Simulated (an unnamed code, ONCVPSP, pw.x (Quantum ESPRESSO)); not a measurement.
Equation-of-state test of one ONCV potential (Pb)

ONCVPSP 4.0.1 input, shortened (lines: element, Z, core and valence counts, functional; n l f; lmax; l rc ep ncon nbas qcut; lloc lpopt rc5 dvloc0; l nproj debl; icmod fcfact rcfact), PBE, scalar-relativistic:

```
  Pb 82.00   10    5        4      upf
    1    0    2.00
    2    0    2.00
    2    1    6.00
    3    0    2.00
    3    1    6.00
    3    2   10.00
    4    0    2.00
    4    1    6.00
    4    2   10.00
    4    3   14.00
    5    0    2.00
    5    1    6.00
    5    2   10.00
    6    0    2.00
    6    1    2.00
    2
    0    1.50    0.00    4    7    8.70
    1    1.70    0.00    4    9    9.20
    2    1.65    0.00    4    9    9.00
    4    5    1.20    1.00
    0    2    3.60
    1    2    1.90
    2    2    3.30
    3    2.75    1.20
```

Crystal test: diamond Pb in pw.x 7.5, no spin, 8³ k-points, Fermi–Dirac smearing 0.01 Ry, cutoffs 80/320 Ry. The reference is all-electron LAPW (unnamed code) with the same functional, mesh and smearing; V0 and B0 come from Birch–Murnaghan fits to the pressures at five volumes. Errors are pseudo minus all-electron; Δ is the rms difference of the E(V) curves that follow from these fits, minima aligned, over ±6 % about the mean V0. Mesh and smearing are coarse, so the numbers serve the comparison and aren't converged zero-temperature values; the lattice is a test structure that the element need not adopt.

All-electron: a0 = 7.066 Å (V0 = 44.09 Å³/atom), B0 = 24.9 GPa.

Task: How far does the potential miss the all-electron equation of state?

Result: mean pressure error (GPa): -0.02; a0 (Å): 7.064; a0 error (%): -0.03; B0 error (%): -0.3; Δ (meV/atom): 0.2.

| V (Å³/atom) | P all-electron (GPa) | P pseudo (GPa) |
| --- | --- | --- |
| 41.914 | 1.43 | 1.39 |
| 43.017 | 0.65 | 0.63 |
| 44.120 | -0.02 | -0.04 |
| 45.223 | -0.59 | -0.61 |
| 46.326 | -1.09 | -1.11 |

Task: At the middle volume, how do free energy and pressure move when the wave cutoff is lowered (ecutrho kept at four times it)?

Result:

| cutoff (Ry) | shift of F (meV/atom) | shift of P (GPa) |
| --- | --- | --- |
| 36 | +8040.4 | -119.31 |
| 48 | +935.5 | -20.91 |
| 64 | +27.4 | -1.11 |

The 8 pw.x runs together took about 16 min on one core of a shared server CPU.
